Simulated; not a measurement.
**What a trial cell of Hf3Br relaxes into**

Level of theory: DFT PBE, scalar-relativistic, plane waves, PAW. Cutoff 420 eV, Γ-centred k mesh, Gaussian smearing, no spin polarisation in the final step.

The start puts Hf3Br on the A15 structure type (Pm-3n, No. 223), with Br in place of Si, Hf in place of Cr, at a guessed volume.

```
CELL_PARAMETERS angstrom
5.67863 0.00000 0.00000
0.00000 5.67863 0.00000
0.00000 0.00000 5.67863
ATOMIC_POSITIONS crystal
Hf 0.00000 0.50000 0.25000
Hf 0.00000 0.50000 0.75000
Hf 0.25000 0.00000 0.50000
Hf 0.75000 0.00000 0.50000
Hf 0.50000 0.75000 0.00000
Hf 0.50000 0.25000 0.00000
Br 0.00000 0.00000 0.00000
Br 0.50000 0.50000 0.50000
```

Cell and atoms relax at zero pressure; the relaxation can't lower the symmetry of the start. After a coarse first stage the cell is made exact in the group found at 0.06 Å.

The zero of energy is the elements' standard structures at the same level; no fitted shifts are applied.

Task: Which crystal results?

Result: It keeps Pm-3n (No. 223). The result has the A15 structure. Conventional cell: a = 5.567 Å. Around Hf lie 2 Hf at 2.78 Å, 4 Br at 3.11 Å and 8 Hf at 3.41 Å; around Br lie 12 Hf at 3.11 Å.

```cif
data_structure
_symmetry_space_group_name_H-M 'Pm-3n'
_symmetry_Int_Tables_number 223
_cell_length_a 5.5671
_cell_length_b 5.5671
_cell_length_c 5.5671
_cell_angle_alpha 90.000
_cell_angle_beta 90.000
_cell_angle_gamma 90.000
_cell_volume 172.53
loop_
_atom_site_label
_atom_site_type_symbol
_atom_site_symmetry_multiplicity
_atom_site_Wyckoff_symbol
_atom_site_fract_x
_atom_site_fract_y
_atom_site_fract_z
_atom_site_occupancy
Hf1 Hf 6 c 0.00000 0.50000 0.25000 1
Br1 Br 2 a 0.00000 0.00000 0.00000 1
```

Task: What are its volume, energy, density and gap?

Result: The volume per atom is 21.57 Å³. The density is 11.85 g/cm³ and the energy over the elements is 0.31 eV/atom. The gap on the 8×8×8 mesh is 0 eV (a metal).

The final run used a 8×8×8 mesh on its 8-atom cell and 0.10 eV smearing. For metals, differences of a few meV/atom aren't resolved. Spin–orbit coupling is left out. A structure relaxed within its symmetry needn't be a true minimum. The steps took about 5 core-minutes in all.